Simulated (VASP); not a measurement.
# NaI, self-consistent run: which settings are enough?

NaI, I4mm (no. 107), 2 atoms in the cell. PBE, spin-orbit coupling; PAW potentials I, Na_pv (PBE set). VASP 6.6.1. The cell is changed on purpose: last atom moved by 0.04 Å along z, cell strained by +1.5% along z.

Wanted: energy within 10 meV/atom.

What the run is for: energy.

POSCAR:
```
NaI
1.0
    0.0000000000      3.2364000000      3.2849460000
    3.2364000000      0.0000000000      3.2849460000
    3.2364000000      3.2364000000      0.0000000000
I Na
1 1
Direct
    0.5000000000      0.5000000000      0.5000000000
    0.0061797100      0.0061797100     -0.0061797100
```

The series start from Plane-wave cutoff (eV): 340; k-point mesh: 6 × 6 × 6; Precision mode (PREC): Accurate; Bands in all (NBANDS): 34; Electronic threshold (eV): 1e-6. Each series keeps the choices made before it, and each single choice may use up half of a tolerance.

## Plane-wave cutoff (eV)

| Plane-wave cutoff (eV) | Energy less reference (meV/atom) | SCF iterations |
|---|---|---|
| 260 | 2 | 13 |
| 300 | 0 | 13 |
| 340 | 0 | 13 |
| 390 | 0 | 13 |
| 470 | 0 | 13 |
| 590 (reference) | 0 | 13 |

Chosen: 260, the loosest value from which every tighter one stays within half of the tolerance.

## k-point mesh

| k-point mesh | Energy less reference (meV/atom) | SCF iterations |
|---|---|---|
| 2 × 2 × 2 | 207 | 11 |
| 3 × 3 × 3 | 21 | 13 |
| 4 × 4 × 4 | 3 | 13 |
| 5 × 5 × 5 | 0 | 13 |
| 6 × 6 × 6 | 0 | 13 |
| 7 × 7 × 7 | 0 | 13 |
| 9 × 9 × 9 (reference) | 0 | 13 |

Chosen: 4 × 4 × 4.

## Precision mode (PREC)

| Precision mode (PREC) | Energy less reference (meV/atom) | SCF iterations | Time (s) |
|---|---|---|---|
| SingleN | -81 | 13 | 10 |
| Normal | -1 | 13 | 10 |
| Accurate (reference) | 0 | 13 | 17 |

Chosen: Normal.

## Bands in all (NBANDS)

| Bands in all (NBANDS) | Energy less reference (meV/atom) | SCF iterations | Time (s) |
|---|---|---|---|
| 16 | 0 | 13 | 6.1 |
| 18 | 0 | 13 | 6.4 |
| 22 | 0 | 13 | 7.4 |
| 26 | 0 | 13 | 8.2 |
| 34 | 0 | 13 | 10 |
| 54 (reference) | 0 | 13 | 16 |

Chosen: 16.

## Electronic threshold (eV)

| Electronic threshold (eV) | Energy less reference (meV/atom) | SCF iterations | Time (s) |
|---|---|---|---|
| 0.001 | 0 | 9 | 4.5 |
| 0.0001 | 0 | 10 | 5.0 |
| 1e-5 | 0 | 12 | 6.1 |
| 1e-6 | 0 | 13 | 6.1 |
| 1e-7 | 0 | 13 | 6.3 |
| 1e-8 (reference) | 0 | 15 | 7.2 |

Chosen: 0.001.

## All choices together

| Input | Energy less reference (meV/atom) |
|---|---|
| the program's defaults (naive) | 5 |
| chosen settings | 5 |
| reference settings throughout | 0 |

The tolerance is met.

## The input

INCAR:
```
SYSTEM = NaI
GGA = PE
LSORBIT = .True.
MAGMOM = 0 0 0 0 0 0
LORBIT = 11
ISMEAR = 0
SIGMA = 0.03
LWAVE = .False.
LCHARG = .False.
ISIF = 2
PREC = Normal
LASPH = .True.
LREAL = .False.
ALGO = Normal
EDIFF = 0.001
NELM = 200
GGA_COMPAT = .False.
ENCUT = 260
EFERMI = MIDGAP
NBANDS = 16
```

KPOINTS:
```
Automatic mesh
0
Gamma
  4 4 4
  0 0 0
```

Commands:
```
cat potpaw_PBE.64/I/POTCAR potpaw_PBE.64/Na_pv/POTCAR > POTCAR
mpirun -np 1 vasp_ncl > vasp.out
```

The naive input happens to agree within the tolerance here, in 4.0 s.

The chosen input took VASP 6.6.1 4.5 s on 1 core (AMD EPYC 9R45 (Zen 5)), a shared host.

## An input that fails: cutoff far too low

It runs to its end, but against the unchanged starting input it is off by 10307 meV/atom in the energy.

Changes against the starting input:
```
- NELM = 200
- ENCUT = 340
+ NELM = 82
+ ENCUT = 120
```
